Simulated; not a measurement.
# How much does O in Al(111), 2x2 scatter?, part 2 of 3

How strong a scatterer is O in Al(111), 2x2, and does relaxation matter?

unnamed code; plane-wave DFT, PBE, PAW files; ballistic transport by layer matching (Landauer), zero bias; PAW set soft_1 (the session's first sound run).

So far, resistivity per at.% scaled from this dense plane, with the factor 3/4 for isotropic scattering (µΩ cm): step 3 (resistance at ideal sites) 3.18.

## (4) Relaxing the neighbours

The neighbours of the defect are let go while the lead's layers stay on their sites, since a lead must repeat to 0.01 Å.

This step: plane-wave DFT, PBE, PAW files; relaxation with the lead's layers held; PAW set soft_1.

File input.yaml:

```yaml
crystal:
  lattice:
    - [5.7246940741, 0.0, 0.0]
    - [-2.862347037, 4.957730497, 0.0]
    - [-1.4311735185, 0.8262884162, 25.7080622609]
  atoms:
    - { symbol: Al, position: [0.0075757576, 0.9924242424, 0.0454545455] }
    - { symbol: Al, position: [0.0075757576, 0.4924242424, 0.0454545455] }
    - { symbol: Al, position: [0.5075757576, 0.9924242424, 0.0454545455] }
    - { symbol: Al, position: [0.5075757576, 0.4924242424, 0.0454545455] }
    - { symbol: Al, position: [0.1893939394, 0.3106060606, 0.1363636364] }
    - { symbol: Al, position: [0.1893939394, 0.8106060606, 0.1363636364] }
    - { symbol: Al, position: [0.6893939394, 0.3106060606, 0.1363636364] }
    - { symbol: Al, position: [0.6893939394, 0.8106060606, 0.1363636364] }
    - { symbol: Al, position: [0.3712121212, 0.1287878788, 0.2272727273] }
    - { symbol: Al, position: [0.3712121212, 0.6287878788, 0.2272727273] }
    - { symbol: Al, position: [0.8712121212, 0.1287878788, 0.2272727273] }
    - { symbol: Al, position: [0.8712121212, 0.6287878788, 0.2272727273] }
    - { symbol: Al, position: [0.053030303, 0.946969697, 0.3181818182] }
    - { symbol: Al, position: [0.053030303, 0.446969697, 0.3181818182] }
    - { symbol: Al, position: [0.553030303, 0.946969697, 0.3181818182] }
    - { symbol: Al, position: [0.553030303, 0.446969697, 0.3181818182] }
    - { symbol: Al, position: [0.2348484848, 0.2651515152, 0.4090909091] }
    - { symbol: Al, position: [0.2348484848, 0.7651515152, 0.4090909091] }
    - { symbol: Al, position: [0.7348484848, 0.2651515152, 0.4090909091] }
    - { symbol: Al, position: [0.7348484848, 0.7651515152, 0.4090909091] }
    - { symbol: Al, position: [0.4166666667, 0.0833333333, 0.5] }
    - { symbol: Al, position: [0.4166666667, 0.5833333333, 0.5] }
    - { symbol: Al, position: [0.9166666667, 0.0833333333, 0.5] }
    - { symbol: Al, position: [0.9166666667, 0.5833333333, 0.5] }
    - { symbol: Al, position: [0.0984848485, 0.9015151515, 0.5909090909] }
    - { symbol: Al, position: [0.0984848485, 0.4015151515, 0.5909090909] }
    - { symbol: Al, position: [0.5984848485, 0.9015151515, 0.5909090909] }
    - { symbol: Al, position: [0.5984848485, 0.4015151515, 0.5909090909] }
    - { symbol: Al, position: [0.2803030303, 0.2196969697, 0.6818181818] }
    - { symbol: Al, position: [0.2803030303, 0.7196969697, 0.6818181818] }
    - { symbol: Al, position: [0.7803030303, 0.2196969697, 0.6818181818] }
    - { symbol: Al, position: [0.7803030303, 0.7196969697, 0.6818181818] }
    - { symbol: O, position: [0.2575757576, 0.2424242424, 0.5454545455] }
    - { symbol: Al, position: [0.4621212121, 0.0378787879, 0.7727272727] }
    - { symbol: Al, position: [0.4621212121, 0.5378787879, 0.7727272727] }
    - { symbol: Al, position: [0.9621212121, 0.0378787879, 0.7727272727] }
    - { symbol: Al, position: [0.9621212121, 0.5378787879, 0.7727272727] }
    - { symbol: Al, position: [0.1439393939, 0.8560606061, 0.8636363636] }
    - { symbol: Al, position: [0.1439393939, 0.3560606061, 0.8636363636] }
    - { symbol: Al, position: [0.6439393939, 0.8560606061, 0.8636363636] }
    - { symbol: Al, position: [0.6439393939, 0.3560606061, 0.8636363636] }
    - { symbol: Al, position: [0.3257575758, 0.1742424242, 0.9545454545] }
    - { symbol: Al, position: [0.3257575758, 0.6742424242, 0.9545454545] }
    - { symbol: Al, position: [0.8257575758, 0.1742424242, 0.9545454545] }
    - { symbol: Al, position: [0.8257575758, 0.6742424242, 0.9545454545] }
kpoints:
  mp_grid: { grid: [5, 5, 1] }
hamiltonian:
  xc: pbe
  pseudopotentials: { kind: paw, paw: { folder: soft_1 } }
scf:
  occupations: { method: fermi_dirac, width: 0.1 }
relax:
  f_tol: 0.03
  max_steps: 40
  constraints:
    - { sites: [0, 1, 2, 3, 4, 5, 6, 7, 8, 9, 10, 11, 33, 34, 35, 36, 37, 38, 39, 40, 41, 42, 43, 44] }
```

The run is started by

```console
dft run input.yaml --threads 4 --pin off --max-ram 15360MiB --backend cpu --events-out ev --progress --plain --runs-dir out
```

Numbers of over 12 decimals in the logs are rounded to 6 here.

What it wrote:

```text
Warning: crystal.symmetry: narrowed to the stabiliser of the relax constraints — unitary ops 4 → 2; lowered at sites 12, 13, 14, 15, 33, 34, 35, 36 (the operations that carried what is held of a site onto what its image site leaves free; the constrained walk keeps no symmetry that its constraints do not admit)
[...]
Crystal: 45 atoms, lattice volume = 729.633 Å³
Basis set: ecut = 420 eV, 14337 PW (Γ), exchange–correlation on 80×80×360 points (8 copies of the dense FFT grid, shifted against one another)
Bands: 114, of which v1, the nominal top of the filled ones, is band 69 counted from 1 (68 counted from 0)
Symmetry: 2 space group operations
k-points: 9 of 25 (time reversal used)
[...]
SCF iter   1: F=—  HF=-24222.651227 eV  |F-HF|=—  |Δ(HF+E_count)|=         —  Δρ=5.06e-2  dr2=3.48e1  ethr=3.10e-3  ⟨swp⟩=6.6  Hψ=4867  notcnv=0  defer=12
[...]
SCF iter   7: F=-24216.692232 eV  HF=-24216.692234 eV  |F-HF|=2.15e-6  |Δ(HF+E_count)|=   2.25e-5  Δρ=1.59e-5  dr2=2.50e-6  ethr=1.63e-8  ⟨swp⟩=3.9  Hψ=2560  notcnv=0
SCF 1 converged in 7 iterations: F = -24216.692232 eV  dr2 = 2.50e-6
[...]
relax step   1: F+E_penalty+E_count = -24216.69223232 eV  Δ(F+E_penalty+E_count) = +0.000e0 eV  max|allowed force component| = 7.014e-1 eV/Å  Δτ_max = 0.0000 Å  (7 SCF iters, dr2 threshold 2.25e-5 eV, accepted)
[...]
iter 1 solved again at ethr=1.67e-5 eV; its pass at ethr=3.10e-3 eV (dr2=2.31e-2 eV) is discarded
SCF iter   1: F=—  HF=-24216.836522 eV  |F-HF|=—  |Δ(HF+E_count)|=         —  Δρ=1.44e-3  dr2=3.02e-2  ethr=1.67e-5  ⟨swp⟩=2.1  Hψ=2906  notcnv=0  defer=99
eigensolver tolerance schedule calibrated: the retry pair's looser diagonalisation under-reported the residual by θ = 0.24 (0.10/decade); ethr = c·dr2/N_el runs at the constant in force after the calibration composes with the one it found (an armed cap, an earlier calibration), c = 9.2e-2
[...]
SCF iter   2: F=—  HF=-24216.832326 eV  |F-HF|=—  |Δ(HF+E_count)|=   4.20e-3  Δρ=6.34e-4  dr2=9.70e-3  ethr=1.67e-5  ⟨swp⟩=2.0  Hψ=1322  notcnv=0  defer=99
[...]
SCF iter   5: F=-24216.830684 eV  HF=-24216.830684 eV  |F-HF|=4.12e-7  |Δ(HF+E_count)|=   3.25e-6  Δρ=9.46e-6  dr2=8.43e-7  ethr=2.05e-8  ⟨swp⟩=3.0  Hψ=2362  notcnv=0
SCF 2 converged in 5 iterations: F = -24216.830684 eV  dr2 = 8.43e-7
relax step   2: F+E_penalty+E_count = -24216.83068369 eV  Δ(F+E_penalty+E_count) = -1.385e-1 eV  max|allowed force component| = 2.780e-1 eV/Å  Δτ_max = 0.0503 Å  (5 SCF iters, dr2 threshold 3.07e-5 eV, accepted)
SCF iter   1: F=—  HF=-24216.883513 eV  |F-HF|=—  |Δ(HF+E_count)|=         —  Δρ=1.72e-3  dr2=2.41e-1  ethr=1.69e-4  ⟨swp⟩=3.1  Hψ=2285  notcnv=0  defer=95
[...]
SCF iter   6: F=-24216.871866 eV  HF=-24216.871866 eV  |F-HF|=4.13e-7  |Δ(HF+E_count)|=   6.77e-7  Δρ=3.74e-6  dr2=4.88e-7  ethr=3.50e-9  ⟨swp⟩=3.0  Hψ=2302  notcnv=0
SCF 3 converged in 6 iterations: F = -24216.871866 eV  dr2 = 4.88e-7
[...]
relax step   3: F+E_penalty+E_count = -24216.87186575 eV  Δ(F+E_penalty+E_count) = -4.118e-2 eV  max|allowed force component| = 4.122e-2 eV/Å  Δτ_max = 0.0394 Å  (6 SCF iters, dr2 threshold 4.83e-6 eV, accepted)
SCF iter   1: F=—  HF=-24216.873615 eV  |F-HF|=—  |Δ(HF+E_count)|=         —  Δρ=3.61e-4  dr2=1.38e-2  ethr=1.03e-4  ⟨swp⟩=2.6  Hψ=1635  notcnv=0  defer=91
[...]
SCF iter   6: F=-24216.872958 eV  HF=-24216.872958 eV  |F-HF|=6.19e-9  |Δ(HF+E_count)|=   2.13e-8  Δρ=7.53e-7  dr2=8.76e-9  ethr=7.25e-11  ⟨swp⟩=3.0  Hψ=2376  notcnv=0
SCF 4 converged in 6 iterations: F = -24216.872958 eV  dr2 = 8.76e-9
relax step   4: F+E_penalty+E_count = -24216.87295799 eV  Δ(F+E_penalty+E_count) = -1.092e-3 eV  max|allowed force component| = 5.062e-3 eV/Å  Δτ_max = 0.0119 Å  (6 SCF iters, accepted)
SCF converged after 6 iterations
Free energy (F): -24216.872958 eV
[...]
Internal energy: -24216.198846 eV  (E = F + TS)
E sigma→0 (E₀):  -24216.535902 eV
Entropy (-TS):   -0.674112 eV (-14.980 meV/atom)
Fermi energy:    8.087886 eV
[...]
--- Forces (eV/Å), atoms counted from 1 ---
  atom   1  Al     0.01558697     0.02701437     0.00105994
  atom   2  Al     0.01627260    -0.00939499     0.00537563
  atom   3  Al    -0.01612042     0.00930713    -0.00343460
  atom   4  Al    -0.01560165    -0.02700590     0.00105994
  atom   5  Al     0.04513204    -0.02605700    -0.00950964
  atom   6  Al    -0.02860077     0.03880057     0.00947103
  atom   7  Al    -0.04790266     0.00536871     0.00947103
  atom   8  Al     0.03664133    -0.02115488     0.01428888
  atom   9  Al    -0.03260893     0.01882678    -0.06621292
  atom  10  Al    -0.00292752    -0.04500705    -0.03165588
  atom  11  Al     0.03751349     0.02503883    -0.03165588
  atom  12  Al    -0.00096930     0.00055963    -0.03416019
  atom  13  Al    -0.00015500     0.00074361    -0.00051314
  atom  14  Al    -0.00012170     0.00007026    -0.00047072
  atom  15  Al     0.00031862    -0.00018396    -0.00163373
  atom  16  Al    -0.00072149    -0.00023757    -0.00051314
  atom  17  Al    -0.00026445     0.00015268    -0.00268350
  atom  18  Al     0.00030676    -0.00047625    -0.00297807
  atom  19  Al     0.00056582    -0.00002753    -0.00297807
  atom  20  Al    -0.00057319     0.00033093    -0.00258208
  atom  21  Al    -0.00112711     0.00065074    -0.00138454
  atom  22  Al    -0.00069792    -0.00333439    -0.00039622
  atom  23  Al     0.00253871     0.00227162    -0.00039622
  atom  24  Al     0.00024343    -0.00014054    -0.00158124
  atom  25  Al     0.00086963     0.00436028    -0.00146660
  atom  26  Al     0.00237396    -0.00137061    -0.00017655
  atom  27  Al    -0.00024532     0.00014163     0.00176830
  atom  28  Al    -0.00334130    -0.00293326    -0.00146660
  atom  29  Al    -0.00013705     0.00007912     0.00160843
  atom  30  Al    -0.00024779     0.00015072     0.00323810
  atom  31  Al    -0.00025442     0.00013924     0.00323810
  atom  32  Al     0.00048491    -0.00027996     0.00275582
  atom  33  O     -0.00088786     0.00051261     0.00506194
  atom  34  Al    -0.05347688     0.03087489     0.02088648
  atom  35  Al    -0.02531635    -0.07422391     0.02016727
  atom  36  Al     0.05162162     0.05903655     0.02016727
  atom  37  Al     0.02666415    -0.01539455     0.04349719
  atom  38  Al     0.00427600     0.04377139     0.00091375
  atom  39  Al     0.03141060    -0.01813492     0.02427132
  atom  40  Al     0.00045636    -0.00026348     0.02754177
  atom  41  Al    -0.03576914    -0.02558882     0.00091375
  atom  42  Al    -0.04479625     0.02586312     0.01044170
  atom  43  Al     0.02806086    -0.03867193    -0.00814395
  atom  44  Al     0.04752130    -0.00496546    -0.00814395
  atom  45  Al    -0.03599500     0.02078172    -0.01305386
  max |Σ_I F_I| component: 6.39e-6 eV/Å
--- Relaxed structure (4 steps of the walk, 4 accepted, 0 SCFs on fresh bases) ---
  F+E_penalty+E_count = -24216.87295799 eV   max|allowed force component| = 5.062e-3 eV/Å
  atoms:
    - { symbol: Al, position: [0.00757576, 0.992424, 0.045455] }
    - { symbol: Al, position: [0.00757576, 0.492424, 0.045455] }
    - { symbol: Al, position: [0.507576, 0.992424, 0.045455] }
    - { symbol: Al, position: [0.507576, 0.492424, 0.045455] }
    - { symbol: Al, position: [0.189394, 0.310606, 0.136364] }
    - { symbol: Al, position: [0.189394, 0.810606, 0.136364] }
    - { symbol: Al, position: [0.689394, 0.310606, 0.136364] }
    - { symbol: Al, position: [0.689394, 0.810606, 0.136364] }
    - { symbol: Al, position: [0.371212, 0.128788, 0.227273] }
    - { symbol: Al, position: [0.371212, 0.628788, 0.227273] }
    - { symbol: Al, position: [0.871212, 0.128788, 0.227273] }
    - { symbol: Al, position: [0.871212, 0.628788, 0.227273] }
    - { symbol: Al, position: [0.054545, 0.948881, 0.317834] }
    - { symbol: Al, position: [0.053898, 0.446102, 0.317844] }
    - { symbol: Al, position: [0.552517, 0.947483, 0.317616] }
    - { symbol: Al, position: [0.551119, 0.445455, 0.317834] }
    - { symbol: Al, position: [0.235031, 0.264969, 0.409020] }
    - { symbol: Al, position: [0.232106, 0.764794, 0.407776] }
    - { symbol: Al, position: [0.735206, 0.267894, 0.407776] }
    - { symbol: Al, position: [0.735352, 0.764648, 0.407587] }
    - { symbol: Al, position: [0.420431, 0.079569, 0.497315] }
    - { symbol: Al, position: [0.420586, 0.592315, 0.497490] }
    - { symbol: Al, position: [0.907685, 0.079414, 0.497490] }
    - { symbol: Al, position: [0.916812, 0.583188, 0.500956] }
    - { symbol: Al, position: [0.094678, 0.892546, 0.592997] }
    - { symbol: Al, position: [0.094754, 0.405246, 0.593175] }
    - { symbol: Al, position: [0.598329, 0.901671, 0.589489] }
    - { symbol: Al, position: [0.607454, 0.405322, 0.592997] }
    - { symbol: Al, position: [0.280163, 0.219837, 0.681641] }
    - { symbol: Al, position: [0.283027, 0.720009, 0.682674] }
    - { symbol: Al, position: [0.779991, 0.216973, 0.682674] }
    - { symbol: Al, position: [0.779713, 0.720287, 0.682751] }
    - { symbol: O, position: [0.257584, 0.242416, 0.545256] }
    - { symbol: Al, position: [0.462121, 0.037879, 0.772727] }
    - { symbol: Al, position: [0.462121, 0.537879, 0.772727] }
    - { symbol: Al, position: [0.962121, 0.037879, 0.772727] }
    - { symbol: Al, position: [0.962121, 0.537879, 0.772727] }
    - { symbol: Al, position: [0.143939, 0.856061, 0.863636] }
    - { symbol: Al, position: [0.143939, 0.356061, 0.863636] }
    - { symbol: Al, position: [0.643939, 0.856061, 0.863636] }
    - { symbol: Al, position: [0.643939, 0.356061, 0.863636] }
    - { symbol: Al, position: [0.325758, 0.174242, 0.954545] }
    - { symbol: Al, position: [0.325758, 0.674242, 0.954545] }
    - { symbol: Al, position: [0.825758, 0.174242, 0.954545] }
    - { symbol: Al, position: [0.825758, 0.674242, 0.954545] }
```

The job ended after 58 s (4 threads of Arm Neoverse V1, shared host; peak memory 2 GiB; 3.8 min of CPU time).

Step by step:

```tsv
step	energy less that of the first step (eV)	largest force component (eV/Å)
1	0.0000	0.7014
2	-0.1385	0.2780
3	-0.1796	0.0412
4	-0.1807	0.0051
```

The atoms that moved most (Å):

```tsv
atom	dx	dy	dz	length
Al21	0.036	-0.021	-0.069	0.081
Al22	0.000	0.042	-0.065	0.077
Al23	-0.037	-0.022	-0.065	0.077
Al26	-0.035	0.020	0.058	0.071
Al28	0.037	0.021	0.054	0.069
Al25	0.001	-0.043	0.054	0.069
Al20	0.006	-0.004	-0.039	0.039
Al27	0.001	0.000	-0.036	0.037
```

Numbers from this step:

```yaml
free_energy: -24216.8730 eV
energy_at_zero_smearing: -24216.5359 eV
fermi_energy: 8.088 eV
```

The largest force component on a free atom ends at 0.0051 eV/Å, under the tolerance of 0.03, after 4 steps.

## (5) Transmission after relaxation, relaxed yes

The transmission is solved again on the relaxed atoms.

This step: plane-wave DFT, PBE, PAW files; ballistic transport by layer matching (Landauer), zero bias; PAW set soft_1.

File input.yaml:

```yaml
crystal:
  lattice:
    - [5.7246940741, 0.0, 0.0]
    - [-2.862347037, 4.957730497, 0.0]
    - [-1.4311735185, 0.8262884162, 25.7080622609]
  atoms:
    - { symbol: Al, position: [0.0075757576, 0.9924242424, 0.0454545455] }
    - { symbol: Al, position: [0.0075757576, 0.4924242424, 0.0454545455] }
    - { symbol: Al, position: [0.5075757576, 0.9924242424, 0.0454545455] }
    - { symbol: Al, position: [0.5075757576, 0.4924242424, 0.0454545455] }
    - { symbol: Al, position: [0.1893939394, 0.3106060606, 0.1363636364] }
    - { symbol: Al, position: [0.1893939394, 0.8106060606, 0.1363636364] }
    - { symbol: Al, position: [0.6893939394, 0.3106060606, 0.1363636364] }
    - { symbol: Al, position: [0.6893939394, 0.8106060606, 0.1363636364] }
    - { symbol: Al, position: [0.3712121212, 0.1287878788, 0.2272727273] }
    - { symbol: Al, position: [0.3712121212, 0.6287878788, 0.2272727273] }
    - { symbol: Al, position: [0.8712121212, 0.1287878788, 0.2272727273] }
    - { symbol: Al, position: [0.8712121212, 0.6287878788, 0.2272727273] }
    - { symbol: Al, position: [0.0545454304, 0.9488807854, 0.3178340664] }
    - { symbol: Al, position: [0.0538978828, 0.4461021172, 0.317843855] }
    - { symbol: Al, position: [0.5525166736, 0.9474833264, 0.3176158609] }
    - { symbol: Al, position: [0.5511192146, 0.4454545696, 0.3178340664] }
    - { symbol: Al, position: [0.2350312912, 0.2649687088, 0.4090198365] }
    - { symbol: Al, position: [0.2321062052, 0.7647940754, 0.4077761709] }
    - { symbol: Al, position: [0.7352059246, 0.2678937948, 0.4077761709] }
    - { symbol: Al, position: [0.7353520903, 0.7646479097, 0.407586876] }
    - { symbol: Al, position: [0.4204305675, 0.0795694325, 0.4973153659] }
    - { symbol: Al, position: [0.4205861159, 0.5923152788, 0.4974896887] }
    - { symbol: Al, position: [0.9076847212, 0.0794138841, 0.4974896887] }
    - { symbol: Al, position: [0.9168118672, 0.5831881328, 0.5009563768] }
    - { symbol: Al, position: [0.0946784209, 0.8925464202, 0.59299711] }
    - { symbol: Al, position: [0.0947542179, 0.4052457821, 0.5931748544] }
    - { symbol: Al, position: [0.5983291269, 0.9016708731, 0.5894893079] }
    - { symbol: Al, position: [0.6074535798, 0.4053215791, 0.59299711] }
    - { symbol: Al, position: [0.2801631418, 0.2198368582, 0.6816412109] }
    - { symbol: Al, position: [0.283026748, 0.7200088725, 0.6826743998] }
    - { symbol: Al, position: [0.7799911275, 0.216973252, 0.6826743998] }
    - { symbol: Al, position: [0.7797132183, 0.7202867817, 0.6827514607] }
    - { symbol: O, position: [0.2575838276, 0.2424161724, 0.5452555422] }
    - { symbol: Al, position: [0.4621212121, 0.0378787879, 0.7727272727] }
    - { symbol: Al, position: [0.4621212121, 0.5378787879, 0.7727272727] }
    - { symbol: Al, position: [0.9621212121, 0.0378787879, 0.7727272727] }
    - { symbol: Al, position: [0.9621212121, 0.5378787879, 0.7727272727] }
    - { symbol: Al, position: [0.1439393939, 0.8560606061, 0.8636363636] }
    - { symbol: Al, position: [0.1439393939, 0.3560606061, 0.8636363636] }
    - { symbol: Al, position: [0.6439393939, 0.8560606061, 0.8636363636] }
    - { symbol: Al, position: [0.6439393939, 0.3560606061, 0.8636363636] }
    - { symbol: Al, position: [0.3257575758, 0.1742424242, 0.9545454545] }
    - { symbol: Al, position: [0.3257575758, 0.6742424242, 0.9545454545] }
    - { symbol: Al, position: [0.8257575758, 0.1742424242, 0.9545454545] }
    - { symbol: Al, position: [0.8257575758, 0.6742424242, 0.9545454545] }
kpoints:
  mp_grid: { grid: [5, 5, 1] }
hamiltonian:
  xc: pbe
  pseudopotentials: { kind: paw, paw: { folder: soft_1 } }
scf:
  occupations: { method: fermi_dirac, width: 0.1 }
output:
  transmission:
    leads: [[0, 4]]
    kmesh: [10, 10]
    e_range: [-0.05, 0.05]
    de: 0.05
  write_potential: true
  write_density: true
  volumetric_format: npy
```

What it wrote:

```text
[...]
Crystal: 45 atoms, lattice volume = 729.633 Å³
Basis set: ecut = 420 eV, 14337 PW (Γ)
Bands: 114, of which v1, the nominal top of the filled ones, is band 69 counted from 1 (68 counted from 0)
Symmetry: 2 space group operations
[...]
k-points: 9 of 25 (time reversal used)
[...]
SCF iter   1: F=—  HF=-24223.693912 eV  |F-HF|=—  |Δ(HF+E_count)|=         —  Δρ=5.75e-2  dr2=4.65e1  ethr=3.10e-3  ⟨swp⟩=7.1  Hψ=4959  notcnv=0  defer=8
[...]
SCF iter   9: F=-24216.874926 eV  HF=-24216.874926 eV  |F-HF|=2.67e-9  |Δ(HF+E_count)|=   2.64e-8  Δρ=3.37e-7  dr2=3.01e-9  ethr=7.25e-11  ⟨swp⟩=13.1  Hψ=4383  notcnv=0
SCF 1 converged in 9 iterations: F = -24216.874926 eV  dr2 = 3.01e-9
[...]
transmission: 105 of 992 steps passed
transmission: 201 of 992 steps passed
[...]
transmission: 992 of 992 steps passed
SCF converged after 9 iterations
Free energy (F): -24216.874926 eV
[...]
Internal energy: -24216.200814 eV  (E = F + TS)
E sigma→0 (E₀):  -24216.537870 eV
Entropy (-TS):   -0.674111 eV (-14.980 meV/atom)
Fermi energy:    8.087895 eV
[...]
--- Band table (eV; the first three rows and the last of 9) ---
  k-point 0: bands = [... 65 lower, 6.7671, 6.7679, 6.8253, 7.0755, 7.2393, 7.2876, 7.5275, 7.6687, ... 41 higher]
  k-point 1: bands = [... 65 lower, 7.0365, 7.1295, 7.2453, 7.4552, 7.5197, 7.7141, 7.7835, 7.8757, ... 41 higher]
  k-point 2: bands = [... 65 lower, 8.1036, 8.1558, 8.2055, 8.2772, 8.2998, 8.3422, 8.3792, 8.4343, ... 41 higher]
  k-point 8: bands = [... 65 lower, 8.1116, 8.1291, 8.1857, 8.2296, 8.2679, 8.3506, 8.4588, 8.5438, ... 41 higher]
--- Transmission ---
  basis      : 253 plane waves across, 32 finite elements along
  points     : 31, standing for a mesh of 10 x 10
[...]
channels       : 5.590000e0 a spin
[...]
junction   : crystal 0 to crystal 0, 0.70 to 24.07 Å
    transmission   : 3.955219e0 a spin
[...]
```

Elapsed: 4.7 min, on 4 threads; peak memory 2 GiB.

This step gave:

```yaml
free_energy: -24216.8749 eV
energy_at_zero_smearing: -24216.5379 eV
transmission_per_spin_nearest_the_fermi_level: 3.955
open_channels_per_spin_nearest_the_fermi_level: 5.59
step_of_the_lead_s_potential: 22.1 meV
```

Per spin. Table of transmission, zone mean by energy, zero at the Fermi level:

```tsv
energy (eV)	transmission, zone mean
-0.0500	3.82
0.0000	3.96
0.0500	3.98
```

Transmission over k1 and k2. At 0.0000 eV from the Fermi level.

Values, 10 rows by 10 columns:
```
3.36 4.75 4.63 4.54 4.63 4.76 3.36 2.25 2.87 2.26
3.10 4.63 3.38 5.22 5.21 3.37 4.62 3.10 2.87 2.87
3.11 4.54 5.22 4.85 5.02 4.85 5.21 4.54 3.10 2.25
3.36 4.63 5.21 5.02 3.45 3.45 5.02 5.21 4.62 3.36
2.83 4.76 3.37 4.85 3.45 4.65 3.45 4.85 3.37 4.76
3.36 3.36 4.62 5.21 5.02 3.45 3.45 5.02 5.21 4.63
3.11 2.25 3.10 4.54 5.21 4.85 5.02 4.85 5.22 4.54
3.10 2.87 2.87 3.10 4.62 3.37 5.21 5.22 3.38 4.63
3.36 2.26 2.87 2.25 3.36 4.76 4.63 4.54 4.63 4.75
2.83 3.36 3.10 3.11 3.36 2.83 3.36 3.11 3.10 3.36
```
Columns: k1 (b1) from -0.5 to 0.4; rows upwards: k2 (b2) from -0.5 to 0.4.

Over the solved energies the transmission per spin lies between 3.82 and 3.98, out of 5.49 channels of the lead on average (up to 5.59).

(Continued in part 3 of 3.)

[Logs are printed without paths, hosts, clocks, repeated set-up lines and the standing remarks that a program may print on its own settings, such as how far it seeks lower states.]

[Hosts, paths, dates, database ids (printed as entryN), source tags and the programs' standing remarks are cut or masked in the printed files.]
